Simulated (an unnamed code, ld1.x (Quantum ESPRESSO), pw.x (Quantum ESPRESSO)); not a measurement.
**potassium (K): does the PAW potential hold in the solid?**

| Item | Value |
| --- | --- |
| Element | K (Z = 19) |
| Generator | ld1.x (Quantum ESPRESSO) 7.5 |
| Type | PAW |
| Functional | LDA (PW92) |
| Relativity | scalar-relativistic |
| Frozen core | [Ne] |
| Valence charge | 9 |
| Reference configuration | 3s2 3p6 4s1 4p0 |
| Partial waves | 3s (bound): rcut 1.75, rcutus 1.85 bohr; 4s (bound): rcut 1.75, rcutus 1.85 bohr; 3p (bound): rcut 2.30, rcutus 2.55 bohr; 4p (bound, empty): rcut 2.30, rcutus 2.55 bohr; 3d channel at 0.05 Ry: rcut 1.90, rcutus 2.20 bohr; 3d channel at 0.45 Ry: rcut 1.90, rcutus 2.20 bohr |
| Local potential | all-electron potential smoothed inside 1.85 bohr (lloc = -2) |
| Core correction | Bessel-smoothed model core, default radius (core density twice the valence density) |
| Augmentation charge | PSQ, inside the norm-conserving radii |

Crystal test: diamond K in pw.x 7.5, no spin, 8³ k-points, Fermi–Dirac smearing 0.01 Ry, cutoffs 40/320 Ry. The reference is all-electron LAPW (unnamed code) with the same functional, mesh and smearing; V0 and B0 come from Birch–Murnaghan fits to the pressures at five volumes. Errors are pseudo minus all-electron; Δ is the rms difference of the E(V) curves that follow from these fits, minima aligned, over ±6 % about the mean V0. Mesh and smearing are coarse, so the numbers serve the comparison and aren't converged zero-temperature values; the lattice is a test structure that the element need not adopt.

All-electron: a0 = 9.160 Å (V0 = 96.07 Å³/atom), B0 = 1.5 GPa.

How far does the potential miss the all-electron equation of state?

mean pressure error (GPa): +0.01; a0 (Å): 9.173; a0 error (%): +0.15; B0 error (%): -1.1; Δ (meV/atom): 0.1. Atomic configuration tests: test run stopped at test 4 of 7 (negative rho).

| V (Å³/atom) | P all-electron (GPa) | P pseudo (GPa) |
| --- | --- | --- |
| 91.411 | 0.08 | 0.09 |
| 93.816 | 0.04 | 0.04 |
| 96.222 | -0.00 | 0.00 |
| 98.628 | -0.04 | -0.03 |
| 101.033 | -0.07 | -0.07 |

At the middle volume, how do free energy and pressure move when the wave cutoff is lowered (ecutrho held at 320 Ry)?

```json
{"cutoff (Ry)": "18", "shift of F (meV/atom)": "+32.8", "shift of P (GPa)": "-0.21"}
{"cutoff (Ry)": "24", "shift of F (meV/atom)": "+7.1", "shift of P (GPa)": "-0.02"}
{"cutoff (Ry)": "32", "shift of F (meV/atom)": "+1.4", "shift of P (GPa)": "-0.02"}
```

The run at the middle volume (29 k-points, 7 iterations) took about 78 s on one core of a shared host (Neoverse-V1, 32 threads, 247 GiB, load 15).
